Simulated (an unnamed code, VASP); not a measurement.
## ZrB2: VASP beside the unnamed code

```xyz
6
Lattice="4.3874 -2.6047 0.0000 4.3874 2.6047 0.0000 0.0000 0.0000 3.2133" Properties=species:S:1:pos:R:3 pbc="T T T"
Zr    4.3874   -1.3024    2.4100
Zr    4.3874    1.3024    0.8033
B     6.2590   -1.3024    0.8033
B     2.5158   -1.3024    0.8033
B     6.2590    1.3024    2.4100
B     2.5158    1.3024    2.4100
```

Alike in both runs: functional r2SCAN; k mesh 6 × 6 × 4; occupations gaussian, width 0.1 eV; no spin polarisation.

The unnamed code relaxed the structure, and its values are those at the end. VASP's run is a single point on that final structure, the one shown.

|  | VASP | unnamed code |
| --- | --- | --- |
| version | VASP 6.6.1 | unnamed code |
| potentials or method | VASP PAW PBE potentials, release 64 (Zr_sv, B) | scalar-relativistic, plane waves, PAW |
| plane-wave cutoff (eV) | 520 | 500 |
| valence electrons in the cell | 36 | 36 |

The unnamed code gave:

| Property | Result |
| --- | --- |
| gap on the k mesh at the Fermi level (eV) | none |
| pressure (GPa) | 0.0 |

Q: What did VASP give for the same quantities?

A: gap on the k mesh at the Fermi level (eV): none; pressure (GPa): 0.1.

A gap of «none» marks a metal or a gap that the smearing closes.

Caveats: the k mesh is coarse (spacing up to 0.49 Å⁻¹), so the values aren't converged; the PAW data sets were made with another functional, which shifts forces and pressure a little (VASP).

Run times:

|  | VASP | unnamed code |
| --- | --- | --- |
| wall time | not given | 234 s |
| run on | 1 core | 1 thread |
| processor | Intel Xeon Platinum 8488C (Sapphire Rapids) | not recorded |
| launch command | `mpirun -np 1 vasp_std > vasp.out` | `dft run input.yaml --threads 1 --pin off --max-ram 2560MiB --backend cpu --events-out ev --progress --plain --runs-dir out` |

Each time is that of a single run on a shared host, so it is rough. The unnamed code's time covers its whole relaxation, of 14 steps. The unnamed code was a development build.
